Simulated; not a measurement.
## Rb2PdC2: relaxed-ion elastic tensor

The calculation used DFT PBE, scalar-relativistic, plane waves, PAW. Plane waves to 420 eV; Γ-centred k mesh 6×6×6; fixed occupations. No spin polarisation.

Equilibrium structure at this level:
```yaml
crystal:
  lattice:
    - [5.46386, 0.00000, 0.00000]
    - [-2.73193, 4.73184, 0.00000]
    - [0.00000, 0.00000, 5.28973]
  atoms:
    - { symbol: Rb, position: [0.33333, 0.66667, 0.72089] }
    - { symbol: Rb, position: [0.66667, 0.33333, 0.27911] }
    - { symbol: Pd, position: [0.00000, 0.00000, 0.00000] }
    - { symbol: C, position: [0.00000, 0.00000, 0.62016] }
    - { symbol: C, position: [0.00000, 0.00000, 0.37984] }
```

The cell was found by a structure search, and a cell as deposited in COD relaxes into it.

**Question.** Give the relaxed-ion elastic constants (GPa, Voigt order xx yy zz yz xz xy, on the Cartesian axes of the cell above).

**Answer.**
```
 32.6  14.9   8.8   2.5   0.0   0.0
 14.9  32.6   8.8  -2.5   0.0   0.0
  8.8   8.8 219.3   0.0   0.0   0.0
  2.5  -2.5   0.0   4.7   0.0   0.0
  0.0   0.0   0.0   0.0   4.7   2.5
  0.0   0.0   0.0   0.0   2.5   8.8
```

**Question.** Is the crystal stable against homogeneous strain?

**Answer.** Yes: the least eigenvalue of the tensor is 3.5 GPa.

**Question.** And the moduli of a polycrystal (Hill averages)?

**Answer.** B = 31 GPa, G = 13 GPa, E = 35 GPa, ν = 0.31.

The PBE elastic-constant run behind this (5 atoms in its input) took 99 s on one thread of AMD EPYC 9R45 (Zen 5), with a peak memory of 0.61 GiB. The command was `dft run input.yaml --threads 1 --pin off --max-ram 2560MiB --backend cpu --events-out ev --progress --plain --runs-dir out`. The host was shared, and the program was a development build.
